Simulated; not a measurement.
Structure search for Li₂CaO₂

Theory: DFT PBE, scalar-relativistic, plane waves, PAW. All cells share a 420 eV cutoff and Γ-centred k meshes spaced at most about 0.3 Å⁻¹ (about 0.25 or finer for metals, 2π included). Spin is collinear in cells that carry moments; the others ran without spin or lost their moments.

Formation energies are uncorrected and refer to the elements' standard structures at the same level (O₂ as a molecule).

All energies are static (0 K, no zero-point motion). The comparison covers the computed candidates alone. Kohn–Sham gaps at this level usually fall short of measured ones. The zero gap of P6/mmm may come from the functional, which often closes small gaps. The magnetic state reached may not be the lowest.

Invented guesses were relaxed alike, and ends that match in structure, energy and magnetic state were merged. ΔE counts from the first row. Coordination counts O atoms around Ca and Li (those within 1.25 times the shortest such distance or 1.15 times the sum of covalent radii; the shortest distance is added where it is long for a bond; a slash parts the counts of unlike sites). The ends were matched against large subsets of the Crystallography Open Database and the Materials Project, so a missing match doesn't prove that a structure is unreported.

```
#                                                        reached from  type and space group  atoms  Å³/atom             coordination  ΔE (meV/atom)  gap on mesh (eV)           moments  in databases                               checks
1                               close-packed metal layers stacked ABC       P-3m1 (No. 164)      5     10.7               Li 4, Ca 6              0              4.67              none      no match  no imaginary mode on a 3×3×1 q mesh
2  ordered mixture with vacancies on the cation sites of antifluorite       P-4m2 (No. 115)      5     14.8  Li 4/4 from 2.4 Å, Ca 4            480              3.46              none      no match                                    -
3                                                         random cell      P6/mmm (No. 191)      5     26.8    Li 6 from 4.1 Å, Ca 6           1862              0.00  parallel, 0.8 μB      no match                                    -
```

The lowest: Space group P-3m1 (No. 164), trigonal, a = 3.360 Å, c = 5.472 Å. Li has 4 O at 1.97–2.06 Å, 3 Li at 2.32 Å and 3 Ca at 2.86 Å; around Ca lie 6 O at 2.39 Å and 6 Li at 2.86 Å; O is surrounded by 4 Li at 1.97–2.06 Å and 3 Ca at 2.39 Å. Its energy over the elements is −2.261 eV/atom. A negative formation energy is needed for stability but isn't enough: competing phases decide. An observed structure of this formula, if there is one, may be missing.

```cif
data_structure
_symmetry_space_group_name_H-M 'P-3m1'
_symmetry_Int_Tables_number 164
_cell_length_a 3.3597
_cell_length_b 3.3597
_cell_length_c 5.4718
_cell_angle_alpha 90.000
_cell_angle_beta 90.000
_cell_angle_gamma 120.000
_cell_volume 53.49
loop_
_atom_site_label
_atom_site_type_symbol
_atom_site_symmetry_multiplicity
_atom_site_Wyckoff_symbol
_atom_site_fract_x
_atom_site_fract_y
_atom_site_fract_z
_atom_site_occupancy
Li1 Li 2 d 0.33333 0.66667 0.88395 1
Ca1 Ca 1 b 0.00000 0.00000 0.50000 1
O1 O 2 d 0.33333 0.66667 0.24373 1
```

The second: Space group P-4m2 (No. 115), tetragonal, a = 3.726 Å, c = 5.324 Å. Li on its first site is surrounded by 4 O at 2.41 Å and 2 Ca at 2.66 Å; around Li on its second site lie 4 O at 2.18 Å and 4 Ca at 2.63 Å; Ca has 4 O at 2.18 Å and 6 Li at 2.63–2.66 Å; around O lie 2 Ca at 2.18 Å, 2 Li at 2.18 Å and 2 Li at 2.41 Å. Counting O atoms around Ca and Li, the first has Li 4, Ca 6 and the second has Li 4/4 from 2.4 Å, Ca 4. Shaken at random and relaxed again, row 1 came back. Cells without such a test can be saddle points. Some types were kept out of the candidates beforehand, so the set may lack a known form.
